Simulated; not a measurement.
**YbSi2 (AlB2 type): a single-point run**

Aim: a sound single-point run of YbSi2 (AlB2 type). The structure is shown as the input types it.

Method: DFT PBE, scalar-relativistic, plane waves, PAW.

3 further runs of the same task are left out: 1 for a known fault of the program, 2 that didn't finish. Runs told in other sessions of the task aren't counted.

### 1 The starting structure

Symmetry: P6/mmm, No. 191, hexagonal system. Conventional cell: a = 7.644 Å, b = 7.644 Å, c = 7.438 Å, α = 90.00°, β = 90.00°, γ = 120.00°. Si (site symmetry -6m2) is surrounded by 3 Si at 4.41 Å.

Structure file:

```
Yb Si
1.0
     7.64435    0.00000    0.00000
    -3.82217    6.62020    0.00000
     0.00000    0.00000    7.43780
Yb Si
1 2
Direct
  0.00000 0.00000 0.00000
  0.33333 0.66667 0.50000
  0.66667 0.33333 0.50000
```

### 2 The run

Input file input.yaml:

```yaml
crystal:
  lattice:
    - [7.64434755, 0.0, 0.0]
    - [-3.82217377, 6.62019917, 0.0]
    - [0.0, 0.0, 7.43779755]
  atoms:
    - { symbol: Yb, position: [0.0, 0.0, 0.0] }
    - { symbol: Si, position: [0.3333333333333, 0.6666666666667, 0.5] }
    - { symbol: Si, position: [0.6666666666667, 0.3333333333333, 0.5] }
basis:
  ecutwfc: 420
  ecutrho_ratio: 4
kpoints:
  mp_grid: { grid: [10, 10, 8] }
hamiltonian:
  xc: pbe
scf:
  occupations: { method: gaussian, width: 0.05 }
  max_iter: 75
output:
  forces: true
  stress: true
```

On the command line:

```sh
> dft run input.yaml --threads 2 --pin off --max-ram 2662MiB --backend cpu --events-out ev --progress --plain --runs-dir out
```

What happens when this is run?

The run converged and reported no error. Convergence says nothing about whether the input makes sense.

A unit slip: numbers in bohr are taken as ångström. The shortest distance in the input is 4.41 Å, between atoms 2 (Si) and 3 (Si).

Fix: divide the lengths by 1.8897.

Timing: of two timed runs behind this (inputs of 3 atoms), the shorter took 16 s of wall time and the longer 43 s, on 2 threads of Arm Neoverse V2. Among them: PBE single point, 16 s. The hosts were shared, and the program was a development build.
